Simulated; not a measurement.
**Charge transition levels of N started on a C site in diamond**

Supercell of 128 atoms (a = 10.052 Å, b = 10.052 Å, c = 10.052 Å, α = 60.00°, β = 60.00°, γ = 60.00°), the single k point (¼, ¼, ¼) without its symmetry partners, the program with PAW and plane waves, without spin–orbit coupling. Each charge state was relaxed with PBEsol; other functionals are single points on PBEsol atoms; where several starts ran, each row takes the lowest. The valence top and gap of the host come from its small cell on a dense mesh, with the band extrema sought between the mesh points, lined up by the mean potential. Energies hold the monopole and alignment terms (assumed dielectric constant 5.7) and put the Fermi level at the host's valence top.

Measured values that the calculation tries to reproduce:

- C: 1.7 eV; substitutional nitrogen N0 donor level below the conduction band; literature value cited from early photoconductivity; thermal donor level, lower than the 2.2 eV optical photoionisation threshold because of lattice relaxation (3D-mapping and manipulation of photocurrent in an optoelectronic diamond device, 2024)

PBEsol (host gap 4.03 eV):

| charge | energy less that of q = +2 (eV) | moment (μB) | nearest atoms to the placed atom or the middle of the vacant sites (Å) |
| --- | --- | --- | --- |
| +2* | 0.000 | 0.4 | C 1.55, C 1.55, C 1.55, C 1.55 |
| +1 | -1.130 | 0 (no spin) | C 1.55, C 1.55, C 1.55, C 1.55 |
| 0 | 1.556 | 1.0 | C 1.47, C 1.47, C 1.47, C 1.99 |
| −1 | 5.150 | 0 (no spin) | C 1.44, C 1.44, C 1.45, C 2.14 |

Problem. Where do the PBEsol transition levels lie? A level (q/q′) is [E(q′) − E(q)]/(q − q′).

Solution. Among the charges computed, from the valence top: (+2/+1) at -1.13 eV (with a starred state), below the gap; (+1/0) at 2.69 eV; (0/−1) at 3.59 eV.

HSE06 (host gap 5.31 eV):

| charge | energy less that of q = +1 (eV) | moment (μB) | nearest atoms to the placed atom or the middle of the vacant sites (Å) |
| --- | --- | --- | --- |
| +1 | 0.000 | 0 (no spin) | C 1.55, C 1.55, C 1.55, C 1.55 |
| 0 | 3.348 | 1.0 | C 1.47, C 1.47, C 1.47, C 1.99 |
| −1 | 7.866 | 0 (no spin) | C 1.44, C 1.44, C 1.45, C 2.14 |

Problem. Where do the HSE06 transition levels lie? A level (q/q′) is [E(q′) − E(q)]/(q − q′).

Solution. Among the charges computed, from the valence top: (+1/0) at 3.35 eV; (0/−1) at 4.52 eV.

r²SCAN (host gap 4.37 eV):

```
charge  energy less that of q = +1 (eV)  moment (μB)  nearest atoms to the placed atom or the middle of the vacant sites (Å)
    +1                            0.000  0 (no spin)                                          C 1.55, C 1.55, C 1.55, C 1.55
    −1                            6.656  0 (no spin)                                          C 1.44, C 1.44, C 1.45, C 2.14
```

Problem. Where do the r²SCAN transition levels lie? A level (q/q′) is [E(q′) − E(q)]/(q − q′).

Solution. Among the charges computed, from the valence top: (+1/−1) at 3.33 eV, across charges that are missing here (it is a level only if those are never the lowest).

Problem. By HSE06 the formation energies against the elements at the valence top are 0.63 eV (q = +1), 3.98 eV (q = 0), 8.50 eV (q = −1). Which of these states is stable with the Fermi level 2.65 eV above the valence top?

Solution. E(q) + q·E_F gives 3.28 eV (q = +1), 3.98 eV (q = 0), 5.85 eV (q = −1), so q = +1 (charges beyond the list could lie lower).

* the charge sits partly or wholly in a band of the host, so this cell can't place a level with this state, and a match or miss with it says little.

A level within a few tenths of an eV of an edge may be shallow, or near the edge only because that functional's gap is too small. A cell of this size at one k point can't place a shallow carrier.

By PBEsol the host's top filled band at this k point lies 0.18 eV below the valence top and its lowest empty band 0.51 eV above the conduction edge. A charge in those bands shifts the levels by as much, and the point-charge term doesn't apply to it.

A level outside the gap means that one of its two charge states isn't stable for a Fermi level in the gap, in this cell.

Against the measurements:

| level of theory | level | counted | calculated (eV) | measured (eV) | miss (eV) | wall time of one state, shared host |
| --- | --- | --- | --- | --- | --- | --- |
| PBEsol | (+1/0) | below this functional's conduction edge | 1.34 | 1.70 | -0.36 | 6.2 s on NVIDIA GB300 (relaxation) |
| HSE06 | (+1/0) | below this functional's conduction edge | 1.96 | 1.70 | 0.26 | 23 s on NVIDIA GB300 |

Temperature, zero-point motion and, unless named, spin–orbit coupling are missing from the calculation, and the cell is finite; a miss isn't the functional's alone. A depth counted from an edge carries the error of the functional's gap, so a match can rest on a cancellation.

Nitrogen acts here as a deep donor, and both PBEsol and HSE06 leave a Fermi-level window in which the neutral state is the lowest of those computed. The positive ion has as many valence electrons as the carbon it replaces, and its four listed N–C distances are equal. The extra electron of the neutral state enters an N–C antibonding orbital. One contact opens to 1.99 Å, too long for a normal bond, while the other three shorten. This leaves a lone pair on nitrogen and an unpaired electron mainly on the distant carbon, the familiar picture of this centre, and the moment agrees with it. The relaxation stabilises the occupied orbital and makes the donor much deeper than a hydrogenic one.

A second electron stretches the long contact further, as expected from filling the same orbital. Its level lies higher, which suggests that electron repulsion outweighs the gain from the added relaxation. Since the negative state was computed only without spin, a competing triplet isn't ruled out.
